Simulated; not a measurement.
# Polymorphs of Zn2GeO3

Computed with DFT PBE, scalar-relativistic, plane waves, PAW. Settings: cutoff 420 eV, Γ-centred meshes spaced at most about 0.3 Å⁻¹, and about 0.25 Å⁻¹ or finer for metals (2π included), Gaussian smearing. No spin polarisation.

Formation energies are uncorrected and refer to the elements' standard structures at the same level (O₂ as a molecule).

These are static total energies at zero pressure. Only the structures computed here compete, so a lower one can exist. For metals, differences of a few meV/atom aren't resolved. No dispersion correction is applied, so the spacing and binding between layers, chains or molecules are poorly described (P-4m2, P6/mmm at 17.1 Å³/atom), and this can change margins and order among such cells. The zero gap of P-4m2, P4/mmm, P6/mmm at 11.9 Å³/atom, P6/mmm at 14.3 Å³/atom may come from the functional, which often closes small gaps.

Invented guesses were relaxed alike, and ends that match in structure were merged. ΔE counts from the first row. Coordination counts O atoms around Ge and Zn (those within 1.25 times the shortest such distance or 1.15 times the sum of covalent radii; a plus sign parts nearer from farther groups; the shortest distance is added where it is long for a bond). The ends were matched against large subsets of the Crystallography Open Database and the Materials Project, so a missing match doesn't prove that a structure is unreported.

| # | reached from | type and space group | atoms | Å³/atom | coordination | ΔE (meV/atom) | gap on mesh (eV) | in databases |
| --- | --- | --- | --- | --- | --- | --- | --- | --- |
| 1 | Hf2CuSb3 type (P-4m2) | P-4m2 (No. 115) | 6 | 13.5 | Zn 5, Ge 4 | 0 | 0.00 | no match |
| 2 | Er2AlFe3 type (R-3m) | R-3m (No. 166) | 6 | 11.6 | Zn 3, Ge 6 | 114 | 0.00 | no match |
| 3 | Er2Mg3Ru type (P4/mmm) | P4/mmm (No. 123) | 6 | 12.4 | Zn 1+4, Ge 2 | 136 | 0.00 | no match |
| 4 | NdGa2Pt3 type (P6/mmm) | P6/mmm (No. 191) | 6 | 11.9 | Zn 6, Ge 12 from 3.1 Å | 327 | 0.00 | no match |
| 5 | random cell | P6/mmm (No. 191) | 6 | 14.3 | Zn 2, Ge 2 | 334 | 0.00 | no match |
| 6 | random cell | P6/mmm (No. 191) | 6 | 17.1 | Zn 1, Ge 2+12 from 4.1 Å | 1696 | 0.00 | no match |

The lowest: Space group P-4m2 (No. 115), tetragonal, a = 3.020 Å, c = 8.909 Å. Zn is surrounded by 5 O at 2.14–2.17 Å; Ge has 4 O at 2.14 Å; O on a site of symmetry -4m2 has 4 Ge at 2.14 Å; around O on a site of symmetry 2mm lie 5 Zn at 2.14–2.17 Å. Its energy over the elements is −0.88 eV/atom. It lies below the elements, which doesn't yet make it stable against other compounds or structures. An observed structure of this formula, if there is one, may be missing.

```yaml
crystal:
  lattice:
    - [3.02011, 0.00000, 0.00000]
    - [0.00000, 3.02011, 0.00000]
    - [0.00000, 0.00000, 8.90930]
  atoms:
    - { symbol: Zn, position: [0.00000, 0.50000, 0.61811] }
    - { symbol: Zn, position: [0.50000, 0.00000, 0.38189] }
    - { symbol: Ge, position: [0.00000, 0.00000, 0.00000] }
    - { symbol: O, position: [0.50000, 0.50000, 0.00000] }
    - { symbol: O, position: [0.00000, 0.50000, 0.37454] }
    - { symbol: O, position: [0.50000, 0.00000, 0.62546] }
```

The second: Space group R-3m (No. 166), trigonal, a = 5.614 Å, c = 7.629 Å. Zn is surrounded by 3 O at 2.14 Å and 1 Zn at 2.29 Å; around Ge lie 6 O at 2.06 Å; O is surrounded by 2 Ge at 2.06 Å and 2 Zn at 2.14 Å. Counting O atoms around Ge and Zn, the first has Zn 5, Ge 4 and the second has Zn 3, Ge 6. Cells relaxed within their symmetry can be saddle points. Some candidate types were left out of the draw beforehand, so a known form may be missing.
